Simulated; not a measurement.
## Structure search: one Ru₂S₃ candidate

All numbers below come from DFT PBE, scalar-relativistic, plane waves, PAW. Cutoff 420 eV, Gaussian smearing, Γ-centred meshes. Cell and atoms relax first on a coarse mesh, the cell is then made exact in the group found at 0.06 to 0.08 Å, and last on a converged mesh; the steps can't lower the symmetry of their start. Collinear spin, starting moments Ru 1.0 (×2) μB; the moments died out early, so the last step has no spin.

The cell of Ru₂S₃ is invented: species swapped into a database cell of Mg3Sb2 (P-3m1, No. 164), with S on the Mg sites and Ru on the Sb sites. Its size is a rough estimate.

```cif
data_structure
_symmetry_space_group_name_H-M 'P-3m1'
_symmetry_Int_Tables_number 164
_cell_length_a 4.3867
_cell_length_b 4.3867
_cell_length_c 6.9353
_cell_angle_alpha 90.000
_cell_angle_beta 90.000
_cell_angle_gamma 120.000
_cell_volume 115.58
loop_
_atom_site_label
_atom_site_type_symbol
_atom_site_symmetry_multiplicity
_atom_site_Wyckoff_symbol
_atom_site_fract_x
_atom_site_fract_y
_atom_site_fract_z
_atom_site_occupancy
Ru1 Ru 2 d 0.33333 0.66667 0.23500 1
S1 S 2 d 0.33333 0.66667 0.63000 1
S2 S 1 a 0.00000 0.00000 0.00000 1
```

Energies over the elements count from the elements' standard structures at the same level, with no fitted energy shifts.

Task: Which structure results?

Result: The symmetry stays P-3m1 (No. 164). The volume per atom shrinks by 17.5 %, from 23.1 to 19.1 Å³. The shortest distance goes from 2.70 Å (Ru–S) to 2.25 Å (Ru–S). The ratio c/a of the conventional cell changes by a factor of 1.69. Conventional cell: a = 3.451 Å, c = 9.242 Å. Ru has 3 S at 2.25 Å and 3 S at 2.64 Å; around S on a site of symmetry 3m lie 3 Ru at 2.25 Å; S on a site of symmetry -3m is surrounded by 6 Ru at 2.64 Å.

Space group P-3m1 (No. 164). a = 3.451 Å, b = 3.451 Å, c = 9.242 Å, α = 90.00°, β = 90.00°, γ = 120.00°
```
atom  site  symmetry       x       y       z
  Ru    2d       3m. 0.3333  0.6667  0.1877
   S    2d       3m. 0.3333  0.6667  0.7004
   S    1a      -3m. 0.0000  0.0000  0.0000
```

Task: Give its energy and gap.

Result: The energy over the elements is −0.16 eV/atom and the gap on the 12×12×4 mesh of the 5-atom cell is 0 eV (a metal).

The last run used Gaussian smearing of 0.10 eV. Weakly bound directions are ill-defined at this level, which has no dispersion term. The reference form of S is held partly by dispersion forces, which this level lacks. Symmetry constrained the relaxation, so the result can be a saddle point. Another cell of the same search, in P-6m2, lies 91 meV/atom lower, so this cell isn't the stable form at this level.

Run times: 4 of the runs behind this (PBE cell relaxation; inputs of 5 atoms) took 22 s to 2.3 min of wall time each, on one thread of Arm Neoverse V1. Launch command: `dft run input.yaml --threads 1 --pin off --max-ram 2560MiB --backend cpu --events-out ev --progress --plain --runs-dir out`. The hosts were shared with other jobs. The program was a development build.
